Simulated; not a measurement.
## N started at a second open point in wurtzite ZnO, 97 atoms, charge −1

All numbers come from an electronic-structure code (PAW, plane waves, no spin–orbit coupling) at the single k point (¼, ¼, ¼) without its symmetry partners. The atoms were relaxed with PBEsol in a fixed cell; other functionals are single points on those atoms unless said otherwise. The valence top and gap of the host come from its small cell on a dense mesh, with the band extrema sought between the mesh points, lined up by the mean potential, PBEsol gap 0.70 eV, HSE06 gap 2.53 eV. The charge correction uses an assumed dielectric constant of 8.3.

Cell: a = 9.690 Å, b = 11.189 Å, c = 10.429 Å, α = 90.00°, β = 90.00°, γ = 90.00°.

Nearest atoms after relaxation, from the placed atom (for vacancies from the middle of the vacant sites): O at 1.47 Å, Zn at 1.89 Å, Zn at 1.89 Å, Zn at 2.19 Å, Zn at 2.50 Å, O at 2.79 Å, O at 2.82 Å, Zn at 2.93 Å.

Chemical potentials μ are those of reference phases of the elements at zero temperature by the same functional (the usual solids, diamond for C, grey Sn, and the molecules H2, N2, O2, F2, Cl2, Br2 and S8).

```csv
functional,E(defect) − E(host) − Σ nμ + q·E_VBM (eV),monopole (eV),alignment (eV),formation energy at E_F = VBM (eV),moment (μB),"wall time, shared host"
PBEsol,5.97,0.24,-0.06,6.15,0 (no spin),11 s on NVIDIA GB200 (relaxation)
HSE06,7.78,0.24,-0.04,7.98,0 (no spin),38 s on NVIDIA GB200
```

HSE06 one-electron levels near the gap (the ten most localised at most), from the host's valence top, not corrected for the charge's images:

| level (eV) | spin | filling | atoms sharing it | element of the atom with most weight |
| --- | --- | --- | --- | --- |
| -0.18 | both | 2.00 | 68.3 | spread |
| -0.10 | both | 2.00 | 72.8 | spread |
| 1.80 | both | 2.00 | 4.4 | N |
| 2.04 | both | 2.00 | 3.5 | N |

The charge may sit partly in a band of the host, at the cell's one k point and not at the band edge; then the formation energy is too high and the charge correction doesn't apply as it stands.

The runs had no spin polarisation though PBEsol leaves holes or close levels at the Fermi level; a state of higher spin may be lower.

All elements are taken at their own reference at once; growth conditions shift these energies, within the limits that competing phases set.

One k point and a cell of this size can leave errors of several tenths of an eV in such numbers.
